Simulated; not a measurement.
# LaBi (rocksalt): equation of state

One table from this session's results is given with a row withheld; the runs are named, their logs left out.

Method: DFT r²SCAN, scalar-relativistic, plane waves, PAW.

2 further runs of the same task are left out: 2 set aside as unsound or not needed.

**The system as given**

It takes space group Fm-3m (No. 225, cubic). The conventional cell has a = 6.662 Å, b = 6.662 Å, c = 6.662 Å, α = 90.00°, β = 90.00°, γ = 90.00°. La (site symmetry m-3m) is surrounded by 6 Bi at 3.33 Å. Around Bi (site symmetry m-3m) lie 6 La at 3.33 Å.

Coordinates:

```
La Bi
1.0
     0.00000    3.33113    3.33113
     3.33113    0.00000    3.33113
     3.33113    3.33113    0.00000
La Bi
1 1
Direct
  0.50000 0.50000 0.50000
  0.00000 0.00000 0.00000
```

An earlier run at r²SCAN left this cell at 36.964 Å³/atom and 0.00 GPa (10×10×10 mesh).

Volume factors to run: 0.980, 1.020, 0.960, 1.040, 1.070.

The first run:

File input.yaml:

```yaml
crystal:
  lattice:
    - [0.0, 3.3087720124, 3.3087720124]
    - [3.3087720124, 0.0, 3.3087720124]
    - [3.3087720124, 3.3087720124, 0.0]
  atoms:
    - { symbol: La, position: [0.5, 0.5, 0.5] }
    - { symbol: Bi, position: [0.0, 0.0, 0.0] }
basis:
  ecutwfc: 500
  ecutrho_ratio: 4
kpoints:
  mp_grid: { grid: [10, 10, 10] }
hamiltonian:
  xc: r2scan
scf:
  occupations: { method: gaussian, width: 0.05 }
output:
  forces: true
  stress: true
  eigenvalues: true
```

Launch:

```console
> dft run input.yaml --threads 2 --pin off --max-ram 2662MiB --backend cpu --events-out ev --progress --plain --runs-dir out
```

Steps of the session up to this table: Volume × 0.980; Volume × 1.020; Scaling the volume by 0.960; At 1.040 of the relaxed volume; Scaling the volume by 1.070.

One table of the session follows, with a row left open; its other results are not shown here.

It belongs to the step «Energy and pressure against volume». 

```
volume (Å³/atom)  energy (meV/atom)  pressure (GPa)
          35.485              10.10            2.25
          36.224               2.45            1.07
          36.964               0.00            0.00
          37.703               2.26           -0.97
          38.442                  ?               ?
          39.551              25.58           -2.98
```

Estimate the missing values for volume (Å³/atom) = 38.442.

Worked estimate for «energy (meV/atom)». A straight line through the neighbours (37.703, 2.26) and (39.551, 25.58) gives 2.26 + (25.58 − 2.26) × (38.442 − 37.703) / (39.551 − 37.703) = 11.59; a parabola fitted to 3 rows on both sides gives 8.56.

**Answer.** energy (meV/atom): 8.78; pressure (GPa): -1.84. In «energy (meV/atom)» the line misses by +2.81 and the parabola by -0.22.

Cost: 6 of the runs behind this (r2SCAN single point; inputs of 2 atoms) took 5.2 to 22 s of wall time each (median 5.4 s), on 2 threads of Arm Neoverse V1. The hosts were shared, and the program was a development build.
